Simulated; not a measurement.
InSb as a honeycomb monolayer was relaxed with 5 functionals in a plane-wave code, cell and atoms free, the symmetry of the start kept (meshes: PBE 6×6×1, r2SCAN 6×6×1, PBEsol 6×6×1, LDA 6×6×1, HSE06 6×6×1). Spin-unpolarised throughout. Whether this structure exists isn't addressed.

The HSE06 result:
```xyz
2
Lattice="4.6272 0.0000 0.0000 -2.3136 4.0072 0.0000 0.0000 0.0000 24.6000" Properties=species:S:1:pos:R:3 pbc="T T F"
In    0.0000    2.6715    7.8462
Sb    2.3136    1.3357    8.5538
```
The sheet repeats along a and b alone.

In-plane lattice: a = 4.627 Å, b = 4.627 Å, γ = 120.0°; thickness between the outer nuclei 0.71 Å. In is surrounded by 3 Sb at 2.76 Å; Sb is surrounded by 3 In at 2.76 Å.

Q: How does the cell change with r2SCAN?

A: a = 4.630 Å; the area differs by +0.1 % from HSE06's. In is surrounded by 3 Sb at 2.77 Å; Sb is surrounded by 3 In at 2.77 Å.

Q: What lattice does PBE give?

A: a = 4.678 Å; the area differs by +2.2 % from HSE06's. In has 3 Sb at 2.81 Å; Sb has 3 In at 2.81 Å.

Q: Held at the r2SCAN cell, what mean stress do LDA and PBE find, and does its sign point to their own minimum?

A: Yes. LDA -0.85 N/m, and its relaxed area is -3.2 % from r2SCAN's; PBE +0.63 N/m, and its relaxed area is +2.1 % from r2SCAN's. Compression counts positive, so a positive stress asks for a larger cell.

Cost: 7 timed runs behind this (inputs of 2 atoms) took 3.3 to 90 s of wall time each (median 14 s), on 2 threads of AMD EPYC 7R13 (Zen 3), plus one NVIDIA H100 GPU for 5 of the runs. For example: LDA single point, 3.3 s on 2 threads; HSE06 relaxation, 90 s on one NVIDIA H100 GPU, with 2 threads. The times give a sense of scale, and aren't a controlled comparison. The hosts were shared, so the times are rough. The program was a development build.
